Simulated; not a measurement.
**LaSb: a relaxation**

Aim: for LaSb, relax the bulk.

Program: an electronic-structure code. Level of theory: DFT PBE, scalar-relativistic, plane waves, PAW. These are calculated values, not measurements.

3 further runs of the same task are left out: 1 that didn't finish, 2 set aside as unsound or not needed.

**1. Starting point**

It takes space group Fm-3m (No. 225, cubic). Conventional cell: a = 6.490 Å, b = 6.490 Å, c = 6.490 Å, α = 90.00°, β = 90.00°, γ = 90.00°. La (site symmetry m-3m) is surrounded by 6 Sb at 3.24 Å. Sb (site symmetry m-3m) is surrounded by 6 La at 3.24 Å.

Coordinates:

```
CELL_PARAMETERS angstrom
0.00000 3.24500 3.24500
3.24500 0.00000 3.24500
3.24500 3.24500 0.00000
ATOMIC_POSITIONS crystal
La 0.50000 0.50000 0.50000
Sb 0.00000 0.00000 0.00000
```

(A quick probe on a coarse mesh, which set the mesh and smearing, is not shown.)

**3. Relaxing cell and atoms**

Input file input.yaml:

```yaml
crystal:
  lattice:
    - [0.0, 3.2449990147, 3.2449990147]
    - [3.2449990147, 0.0, 3.2449990147]
    - [3.2449990147, 3.2449990147, 0.0]
  atoms:
    - { symbol: La, position: [0.5, 0.5, 0.5] }
    - { symbol: Sb, position: [0.0, 0.0, 0.0] }
basis:
  ecutwfc: 420
kpoints:
  mp_grid: { grid: [12, 12, 12] }
hamiltonian:
  xc: pbe
scf:
  occupations: { method: gaussian, width: 0.1 }
output:
  forces: true
  stress: true
  eigenvalues: true
  write_density: true
  write_potential: true
  elf: true
  volumetric_format: npy
relax:
  adjacent_minimum: "off"
  f_tol: 0.005
  max_steps: 80
  cell: { stress_tol: 0.05 }
```

The run is started by

```sh
dft run input.yaml --threads 4 --pin off --max-ram 10240MiB --backend cpu --events-out ev --progress --plain --runs-dir out
```

Q: Predict the outcome of this session. Wanted: bulk: relaxed cell; bulk: volume.

**Answer**, as computed:

```
                         quantity                                                                      value
bulk: relaxed cell (conventional)  a = 6.551 Å, b = 6.551 Å, c = 6.551 Å, α = 90.00°, β = 90.00°, γ = 90.00°
       bulk: space group (0.01 Å)                                                            Fm-3m (No. 225)
                     bulk: volume                                                              35.14 Å³/atom
```

**Reading.** The bulk's relaxed volume is 2.8 % larger than at the start. Spin-orbit coupling is left out for La, Sb.

Cost: 4 timed runs behind this (inputs of 2 to 8 atoms) took 0.62 to 90 s of wall time each, on 4 threads of Arm Neoverse V1. Of these: PBE single point (2 atoms), 0.62 s; PBE cell relaxation (2 atoms), 8.1 s; PBE relaxation (8 atoms), 90 s. The times give a sense of scale, and aren't a controlled comparison. The hosts were shared, so the times are rough. The program was a development build.
